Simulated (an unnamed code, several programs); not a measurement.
An ordered 4-atom cell of SiGe on the diamond lattice (R-3m), relaxed with r2SCAN in the unnamed code (plane waves, PAW): the symmetry is R-3m (No. 166, trigonal); a = 3.925 Å, c = 19.232 Å in the conventional setting, 21.39 Å³ an atom. Si has 3 Si at 2.39 Å and 1 Ge at 2.40 Å; Ge has 1 Si at 2.40 Å and 3 Ge at 2.42 Å. The cell was then scaled with its shape and fractional coordinates held, which makes it stiffer than a relaxed compression. No spin polarisation. The prototype was imposed, so other structures may be more stable.

```tsv
V (Å³/atom)	E (meV/atom)
20.104	22.79
21.387	0.00
22.028	4.85
22.670	18.35
```

Problem. Pass a cubic E = c₀ + c₁u + c₂u² + c₃u³, with u = V − 21.547 Å³, through these points.

Solution. c₀ = 0.31, c₁ = +3.903, c₂ = 11.996, c₃ = -1.0415 (meV and Å³).

Problem. Where is the minimum, and what bulk modulus follows?

Solution. dE/du = 0 at u = -0.159, so V₀ = 21.39 Å³. B = V₀ d²E/dV² = 21.39 × (2c₂ + 6c₃u) = 21.39 × 24.989 = 534 meV/Å³, and 1 meV/Å³ is 0.16022 GPa: 86 GPa. A third-order Birch-Murnaghan fit to all five points gives 21.39 Å³ and 85 GPa.

Problem. Predict the energy and the pressure at the withheld volume, 20.745 Å³.

Solution. With u = -0.802: E ≈ 5.43 meV and P = −dE/dV ≈ +2.78 GPa. The run gives 5.37 meV and, from its stress, +2.76 GPa.

Timing: 5 of the runs behind this (r2SCAN single point; inputs of 4 atoms) needed 5.1 to 5.7 s of wall time each (median 5.5 s), on 2 threads of Arm Neoverse V1. Launch command: `dft run input.yaml --threads 2 --pin off --max-ram 2764MiB --backend cpu --events-out ev --progress --plain --runs-dir out`. The hosts were shared, and the unnamed code was a development build.
